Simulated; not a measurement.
The calculation used an electronic-structure code, DFT PBE, scalar-relativistic, plane waves, PAW. All cells share a 420 eV cutoff and Γ-centred k meshes spaced at most about 0.3 Å⁻¹ (about 0.25 or finer for metals, 2π included). Cells run with spin keep no moment; the others have no spin polarisation.

Each guess is relaxed in cell and atoms at zero pressure, on a coarse mesh first where it starts far from rest and then on a converged one. The steps can't lower the symmetry of the start, but it can rise. Energies are static (0 K, no zero-point motion).

Two unrelaxed guesses for TiH6:

Guess 1.

```yaml
crystal:
  lattice:
    - [3.27212, 0.00000, 0.00000]
    - [-1.63606, 2.83374, 0.00000]
    - [0.00000, 0.00000, 5.92733]
  atoms:
    - { symbol: Ti, position: [0.00000, 0.00000, 0.50000] }
    - { symbol: H, position: [0.50000, 0.00000, 0.50000] }
    - { symbol: H, position: [0.00000, 0.50000, 0.50000] }
    - { symbol: H, position: [0.50000, 0.50000, 0.50000] }
    - { symbol: H, position: [0.50000, 0.00000, 0.00000] }
    - { symbol: H, position: [0.00000, 0.50000, 0.00000] }
    - { symbol: H, position: [0.50000, 0.50000, 0.00000] }
```

Guess 2.

```yaml
crystal:
  lattice:
    - [3.87286, 0.00000, 0.00000]
    - [0.00000, 3.87286, 0.00000]
    - [0.00000, 0.00000, 3.87286]
  atoms:
    - { symbol: Ti, position: [0.50000, 0.50000, 0.50000] }
    - { symbol: H, position: [0.64052, 0.00000, 0.00000] }
    - { symbol: H, position: [0.35948, 0.00000, 0.00000] }
    - { symbol: H, position: [0.00000, 0.64052, 0.00000] }
    - { symbol: H, position: [0.00000, 0.35948, 0.00000] }
    - { symbol: H, position: [0.00000, 0.00000, 0.64052] }
    - { symbol: H, position: [0.00000, 0.00000, 0.35948] }
```

Question: Where do they end, and which end is lower?

Answer: Guess 1 ends lower, by 219 meV/atom. Guess 1: P6/mmm at 7.9 Å³/atom → P6/mmm at 4.8 Å³/atom; Guess 2: Pm-3m at 8.3 Å³/atom → Pm-3m at 5.0 Å³/atom. Counting H atoms around Ti (those within 1.25 times the shortest such distance or 1.15 times the sum of covalent radii, 1.27 where that leaves under three; a plus sign parts nearer from farther groups), the end of guess 1 has Ti 6+12 and the end of guess 2 has Ti 24. The end of guess 2 holds H–H pairs (shortest 0.94 Å); in the end of guess 1 the shortest H–H distance is 1.35 Å. End of guess 1. Conventional cell: a = 3.787 Å, c = 2.706 Å. Ti has 6 H at 1.89 Å, 12 H at 2.33 Å and 2 Ti at 2.71 Å; around H on its first site lie 2 H at 1.35 Å, 2 Ti at 1.89 Å and 4 H at 1.89 Å; H on its second site has 2 H at 1.35 Å (long against the sum of covalent radii). End of guess 2. Conventional cell: a = 3.264 Å. Around Ti lie 24 H at 2.36 Å; H is surrounded by 1 H at 0.94 Å, 4 H at 1.64 Å, 1 H at 2.32 Å, 4 Ti at 2.36 Å and 8 H at 2.40 Å.

Ends held by symmetry can be saddle points. Even the lowest of the cells shown lies +0.39 eV/atom against the elements. With hydrogen, zero-point motion can shift such differences by 10 meV/atom or more. Some structure types and database cells were kept out of the candidates from the start, so a known form may be missing.
